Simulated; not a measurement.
An input:

```yaml
crystal:
  lattice:
    - [-3.0781244534, 3.50746348, 1.3961622682]
    - [3.50746348, -3.0781244534, 1.3961622682]
    - [1.994966925, 1.994966925, -0.6098270546]
  atoms:
    - { symbol: Pd, position: [0.007850003, 0.992149997, 0.0] }
    - { symbol: Pd, position: [0.742149997, 0.257850003, 0.5] }
hamiltonian:
  xc: blyp
  pseudopotentials:
    kind: paw
    paw:
      Pd: "pseudopotentials/Pd.paw"
basis:
  ecutwfc: 420
  fft_grid_basis: typed
kpoints:
  mp_grid: { grid: [13, 13, 13], shift: [0, 0, 0] }
magnetization:
  spin_polarized: false
scf:
  occupations: { method: fermi_dirac, width: 0.1 }
  lower_state_search: "off"
output:
  stress: true
```

and its output:

```
Engine: dft, x86_64-unknown-linux-gnu
Pseudopotentials: kind: paw
Pseudopotential: Pd, paw, valence charge 18, recommended cutoff 420 eV (normal) 
Functional definition: BLYP
  parameter beta = 0.0042
  parameter a = 0.04918
  parameter b = 0.132
  parameter c = 0.2533
  parameter d = 0.349
  exchange = b88_x(beta = beta)
  correlation = lyp_c(a = a, b = b, c = c, d = d)
Crystal: 2 atoms, lattice volume = 38.410 Å³
Basis set: ecut = 420 eV, 751 PW (Γ), exchange–correlation on 72×72×40 points (8 copies of the dense FFT grid, shifted against one another)
Bands: 22, of which v1, the nominal top of the filled ones, is band 18 counted from 1 (17 counted from 0)
Symmetry: 4 space group operations
Space group: C2/c (ITA 15), of the structure as read, at distance tolerance 3.4e-5 Å
k-points: 595 of 2197
Non-local potential: Pd, projectors of the file, l = 0: 2, l = 1: 2, l = 2: 2, l = 3: 1
PAW form: soft (Blöchl's): semilocal exchange-correlation on the pseudo side does not see the compensation charge
PAW frozen core: Pd, regenerated for the run's functional, and the local potential with it (the file was generated under x = pbe(κ = 0.804, μ = 0.2195149727645171), c = pbe(β = 0.06672455060314922))
PAW one-centre angular grid: Pd, 590 points (default); XC on 64 Gauss nodes
Initial density: superposition of atomic densities (neutral atoms: chi_scale 0, normalization atom), corrected by the library's trained network
Initial wavefunctions: pseudopotential atomic-orbital guess
Functional: x = b88, c = lyp
SCF iter   1: F=—  HF=-13974.912772 eV  |F-HF|=—  |Δ(HF+E_count)|=         —  Δρ=9.48e-3  dr2=3.10e-2  ethr=1.77e-3  ⟨swp⟩=5.0  Hψ=56974  notcnv=0
SCF iter   2: F=—  HF=-13974.909156 eV  |F-HF|=—  |Δ(HF+E_count)|=   3.62e-3  Δρ=4.51e-3  dr2=7.55e-3  ethr=8.61e-5  ⟨swp⟩=1.0  Hψ=17850  notcnv=0
SCF iter   3: F=—  HF=-13974.908954 eV  |F-HF|=—  |Δ(HF+E_count)|=   2.02e-4  Δρ=1.28e-3  dr2=7.19e-4  ethr=2.10e-5  ⟨swp⟩=2.0  Hψ=18710  notcnv=0
SCF iter   4: F=—  HF=-13974.909086 eV  |F-HF|=—  |Δ(HF+E_count)|=   1.31e-4  Δρ=2.77e-4  dr2=2.55e-5  ethr=2.00e-6  ⟨swp⟩=2.0  Hψ=17389  notcnv=0
SCF iter   5: F=—  HF=-13974.909111 eV  |F-HF|=—  |Δ(HF+E_count)|=   2.56e-5  Δρ=1.04e-4  dr2=3.94e-6  ethr=7.09e-8  ⟨swp⟩=2.2  Hψ=17854  notcnv=0
SCF iter   6: F=—  HF=-13974.909113 eV  |F-HF|=—  |Δ(HF+E_count)|=   1.74e-6  Δρ=3.20e-5  dr2=5.18e-7  ethr=1.09e-8  ⟨swp⟩=2.1  Hψ=18124  notcnv=0
SCF iter   7: F=-13974.909113 eV  HF=-13974.909113 eV  |F-HF|=1.81e-9  |Δ(HF+E_count)|=   1.46e-7  Δρ=7.72e-6  dr2=2.66e-8  ethr=2.78e-10  ⟨swp⟩=4.0  Hψ=43463  notcnv=0
SCF 1 converged in 7 iterations: F = -13974.909113 eV  dr2 = 2.66e-8
SCF converged after 7 iterations
Free energy (F): -13974.909113 eV
Harris-Foulkes:  -13974.909113 eV  (|F-HF|=1.81e-9)
Internal energy: -13974.779501 eV  (E = F + TS)
E sigma→0 (E₀):  -13974.844307 eV
Entropy (-TS):   -0.129612 eV (-64.806 meV/atom)
Fermi energy:    14.220868 eV
--- Per-component energies (eV) ---
  E_band       = -449.158291
  E_kinetic    = 1023.344804
  E_local      = -4307.374630  (includes V_loc(G=0)·N_el)
  E_nonlocal   = 432.937590
  E_hartree    = 1734.274120
  E_xc         = -328.881251
  E_vxc        = -411.464146  (∫ρ·V_xc dr)
  E_paw        = -7536.459317  (= ΣΔE_a)
  E_vpaw       = -655.151389  (= ΣTr[D̂ρ^β])
  E_aug_tail   = 0.000364  (compensation charges beyond the density's cutoff)
  E_ewald      = -4992.794838
  E_core_change = 0.173656  (= ΣΔE_core)
  E_smearing   = -0.129612  (= −TS)
  E_closure    = 0.000000  (closes the sum)
  Σ components = -13974.909113   (vs F -13974.909113, Δ=0.00e0)
--- Stress (GPa, compression-positive) ---
      -10.290387       0.018537       0.143921
        0.018537     -10.290387       0.143921
        0.143921       0.143921      -9.343082
  P = ⅓ Tr σ = -9.9746 GPa (-99.746 kbar)
```

Run time: the BLYP equation of state behind this (2 atoms in its input) took 9 s of wall time on 2 threads (processor not recorded). The program was a development build.
